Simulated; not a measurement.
CaS built on the CsCl prototype, relaxed with r2SCAN, was run in a PAW code under altered settings. All numbers are computed, without spin polarisation but where a row says otherwise.

```
CELL_PARAMETERS angstrom
3.47687 0.00000 0.00000
0.00000 3.47687 0.00000
0.00000 0.00000 3.47687
ATOMIC_POSITIONS crystal
Ca 0.00000 0.00000 0.00000
S 0.50000 0.50000 0.50000
```

The base run's other keys:
```yaml
kpoints:
  mp_grid: { grid: [4, 4, 4] }
hamiltonian:
  xc: hse06
scf:
  occupations: { method: fixed }
  n_extra_bands: 4
```

It takes 14 iterations with 799 plane waves at 420 eV and 10 k points, and leaves a mean stress of +0.30 GPa. The gap over this mesh is 2.246 eV.

Outcomes, with energy and stress as changes against the base:
```tsv
setting	outcome	ΔF (meV/atom)	Δ mean stress (GPa)	gap on the mesh (eV)	iterations
PBE hybrid, exx coeff 0.05, omega 0.2078 1/Å	converged	–	+0.5	1.490	9
PBE hybrid, exx coeff 0.5, omega 0.2078 1/Å	converged	–	-0.7	3.239	16
PBE hybrid, exx coeff 0.3, omega 0.2078 1/Å	converged	–	-0.1	2.442	14
PBE hybrid, exx coeff 1.0, omega 0.2078 1/Å	converged	–	-2.1	5.329	19
hamiltonian.dispersion: d3bj	converged	-467	-3.6	2.246	14
accuracy: low	converged	0.0	0.0	2.246	14
```
A dash marks a value that wasn't obtained or can't be compared. Stress is positive in compression.

- PBE hybrid, exx coeff 0.05, omega 0.2078 1/Å. That is 5 % exact exchange, screened with ω = 0.2078 1/Å, against HSE06's 25 % screened at 0.208 1/Å. The mean stress moves by +0.5 GPa and the gap on the mesh by -0.757 eV (to 1.490). Totals of different functionals aren't comparable.
- PBE hybrid, exx coeff 0.5, omega 0.2078 1/Å. That is 50 % exact exchange, screened with ω = 0.2078 1/Å, against HSE06's 25 % screened at 0.208 1/Å. The mean stress moves by -0.7 GPa and the gap on the mesh by +0.993 eV (to 3.239). Totals of different functionals aren't comparable.
- PBE hybrid, exx coeff 1.0, omega 0.2078 1/Å. That is 100 % exact exchange, screened with ω = 0.2078 1/Å, against HSE06's 25 % screened at 0.208 1/Å. The mean stress moves by -2.1 GPa and the gap on the mesh by +3.083 eV (to 5.329). Totals of different functionals aren't comparable.
- hamiltonian.dispersion: d3bj. The free energy moves by -467 meV an atom, the mean stress by -3.6 GPa and the gap on the mesh by 0.000 eV (to 2.246). A pairwise correction adds to energy, forces and stress and leaves the bands alone.

Within 1 meV an atom, 0.1 GPa and 0.005 eV of the base stay: accuracy: low.

The stress of a hybrid is loosely converged in these runs.

The meshes of the hybrids are coarse, so their gaps aren't converged to the digits shown.

Timing: 7 timed runs behind this (inputs of 2 atoms) took 9.2 to 14 s of wall time each (median 13 s), on 4 threads (processor not recorded). For example: HSE06 single point, 11 s. Launch command: `dft run input.yaml --threads 4 --pin off --max-ram 3686MiB --backend cpu --events-out ev --progress --plain --runs-dir out`. The program was a development build.
